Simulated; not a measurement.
## Structures of LiAlH4: which is lowest?

Plane-wave DFT with scalar-relativistic PAW potentials, cutoff 420 eV, Γ-centred meshes chosen by cell and gap, Gaussian smearing with energies taken to zero width. Every cell was relaxed (cell and atoms) in a run of its own, within the symmetry of its start. Functional: PBE.

Relaxed structures (starts from databases or built by putting these elements on another compound's sites):
A. I-4, 6 atoms in the computed cell, a = 5.173 Å, c = 7.385 Å; sites (symmetry × multiplicity) Li -4.. × 2, Al -4.. × 2, H 1 × 8; start: built
B. P4/nbm, 12 atoms in the computed cell, a = 4.266 Å, c = 4.958 Å; sites (symmetry × multiplicity) Li 422 × 2, Al 422 × 2, H ..m × 8; start: built
C. Cmcm, 12 atoms in the computed cell, a = 2.622 Å, b = 21.889 Å, c = 5.263 Å; sites (symmetry × multiplicity) Li m2m × 4, Al m2m × 4, H 2/m.. × 4 + m.. × 8 + m2m × 4; start: built

**Question.** Rank them by energy. Could pressure change the order?

**Answer.**
| structure | group | E − E(lowest) (meV/atom) | V (Å³/atom) | gap on mesh (eV) |
| --- | --- | --- | --- | --- |
| A | I-4 | 0.0 | 16.47 | 5.46 |
| C | Cmcm | 169 | 12.58 | 0.00 |
| B | P4/nbm | 256 | 7.52 | 0.00 |

A is lowest, 169 meV/atom under C. B is denser by 8.95 Å³/atom, so pressure favours it: ΔE/ΔV, with ΔE in eV and 1 eV/Å³ = 160.2 GPa, gives about 4.6 GPa for equal enthalpy if both cells were rigid, a rough figure since the two compress differently. Other structures may lie lower than all of these, and vibrations aren't counted.

Run times: 3 timed runs behind this (PBE cell relaxation; inputs of 6 to 12 atoms) took 8.3 s to 3.4 min of wall time each, on one thread of Arm Neoverse V2 or Intel Xeon Platinum 8375C (Ice Lake). Launch command: `dft run input.yaml --threads 1 --pin off --max-ram 2560MiB --backend cpu --events-out ev --progress --plain --runs-dir out`. The hosts were shared with other jobs. The program was a development build.
